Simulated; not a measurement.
**Nb started on a Sr site and a Ti vacancy, 3.37 Å apart on the ideal sites in cubic perovskite SrTiO3, 39 atoms, charge −1**

All numbers come from an electronic-structure code (PAW, plane waves, no spin–orbit coupling) at the single k point (¼, ¼, ¼) without its symmetry partners. The atoms were relaxed with PBEsol in a fixed cell; other functionals are single points on those atoms unless said otherwise. The valence top and gap of the host come from its small cell on a dense mesh, with the band extrema sought between the mesh points, lined up by the mean potential, PBEsol gap 1.85 eV, r²SCAN gap 2.29 eV. The charge correction uses an assumed dielectric constant of 300.

Relaxed structure:

```
Sr Nb Ti O
1.0
     7.78282    0.00000    0.00000
     0.00000    7.78282    0.00000
     0.00000    0.00000    7.78282
Sr Nb Ti O
7 1 7 24
Direct
  0.99881 0.00436 0.00135
  0.99156 0.01028 0.50315
  0.01733 0.48495 0.01404
  0.99973 0.49776 0.51673
  0.49132 0.01517 0.00501
  0.48801 0.00406 0.48962
  0.52031 0.50287 0.96852
  0.42640 0.44239 0.37138
  0.24915 0.24296 0.76346
  0.23896 0.76169 0.25134
  0.25185 0.74337 0.75602
  0.75923 0.25011 0.25070
  0.74443 0.24654 0.74471
  0.73885 0.75311 0.24723
  0.74654 0.75087 0.73972
  0.23512 0.20864 0.98600
  0.29139 0.30804 0.51141
  0.23224 0.78629 0.99777
  0.30562 0.66552 0.48374
  0.76170 0.28269 0.01004
  0.73565 0.21905 0.50988
  0.77796 0.71976 0.01349
  0.74289 0.79103 0.50655
  0.97838 0.30039 0.27788
  0.00396 0.24965 0.73229
  0.00179 0.70944 0.27456
  0.01164 0.75697 0.72369
  0.49962 0.23631 0.25392
  0.50581 0.24617 0.77366
  0.50426 0.78578 0.22778
  0.50663 0.76181 0.77897
  0.22457 0.97916 0.30115
  0.25646 0.99725 0.70291
  0.29218 0.50391 0.18959
  0.24748 0.50445 0.79085
  0.77629 0.00229 0.23268
  0.75968 0.00322 0.78984
  0.67509 0.50465 0.30751
  0.75841 0.50585 0.73699
```

Chemical potentials μ are those of reference phases of the elements at zero temperature by the same functional (the usual solids, diamond for C, grey Sn, and the molecules H2, N2, O2, F2, Cl2, Br2 and S8).

```tsv
functional	E(defect) − E(host) − Σ nμ + q·E_VBM (eV)	monopole (eV)	alignment (eV)	formation energy at E_F = VBM (eV)	moment (μB)	wall time, shared host
PBEsol	9.61	0.01	0.44	10.06	0 (no spin)	38 s on 8 threads of Platinum 8488C (relaxation)
r²SCAN	10.49	0.01	0.45	10.95	0 (no spin)	9.5 s on 8 threads of Platinum 8488C
```

(1) How does the monopole term follow by hand for this cubic cell?

All elements are taken at their own reference at once; growth conditions shift these energies, within the limits that competing phases set.

The ideal cubic host may itself distort, and that gain is in these energies.

The runs had no spin; a d shell or close levels can favour a state with a moment.

One k point and a cell of this size can leave errors of several tenths of an eV in such numbers.

Answers

(1) q²·α·e²/(4πε₀)/(2εL) with the Madelung constant α = 2.837 and e²/4πε₀ = 14.40 eV·Å: 1 × 2.837 × 14.40 / (2 × 300 × 7.783) = 0.01 eV.

Hardware for the timed runs behind this: 8 threads of Intel Xeon Platinum 8488C. The machines were shared, and the program was a development build.
